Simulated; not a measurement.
All numbers below come from DFT PBE, scalar-relativistic, plane waves, PAW. Settings: cutoff 420 eV, Γ-centred meshes spaced at most about 0.3 Å⁻¹, and about 0.25 Å⁻¹ or finer for metals (2π included), Gaussian smearing. No spin polarisation.

Formation energies are uncorrected and refer to the elements' standard structures at the same level (O₂ as a molecule). The references include grey tin.

All energies are static (0 K, no zero-point motion). Only the structures computed here compete, so a lower one can exist.

A search for Zn3SnO gave 10 distinct relaxed structures. Coordination counts Sn or Zn atoms around O (for each partner element, those within 1.25 times its shortest distance or 1.15 times the sum of covalent radii, where it is the nearest in units of that sum or under 1.3). Cells relaxed within their symmetry can be saddle points.

Question: What is the best candidate for Zn3SnO?

Answer: The one with space group Pm (No. 6), reached from: RbSnF3 type (P1), changed on relaxing. It has a = 4.888 Å, b = 3.202 Å, c = 5.605 Å, β = 93.3°, 17.5 Å³/atom, no gap on the mesh. Around Zn on its first site lie 2 O at 2.03 Å, 2 Zn at 2.62 Å and 2 Sn at 2.94–2.95 Å; Zn on its second site has 1 O at 2.06 Å, 1 Zn at 2.85 Å and 4 Sn at 2.91–2.97 Å; Sn is surrounded by 8 Zn at 2.91–3.02 Å and 2 Sn at 3.20 Å; O is surrounded by 4 Zn at 1.95–2.06 Å; 1 more site not described. Its energy over the elements is −0.37 eV/atom. Whether it is stable depends on the other phases of the system, which aren't compared here. An observed structure of this formula, if there is one, may be missing.

```xyz
5
Lattice="4.8879 0.0000 0.0000 0.0000 3.2019 0.0000 -0.3203 0.0000 5.5962" Properties=species:S:1:pos:R:3 pbc="T T T"
Zn    1.3247    1.6010    2.8715
Zn    2.7387    0.0000    5.2632
Zn    4.2250    0.0000    2.2707
Sn    0.5781    1.6010    0.0305
O     2.5229    0.0000    3.2188
```

Question: How much higher is the P4/mbm structure with 17.2 Å³/atom and coordination O 4 (reached from: NaTaO3 type (P4/mbm))?

Answer: 127 meV/atom. It has no gap on its mesh.

Question: How much higher is the P4mm structure with 18.2 Å³/atom and coordination O 5 (reached from: random cell)?

Answer: 112 meV/atom. It has no gap on its mesh.
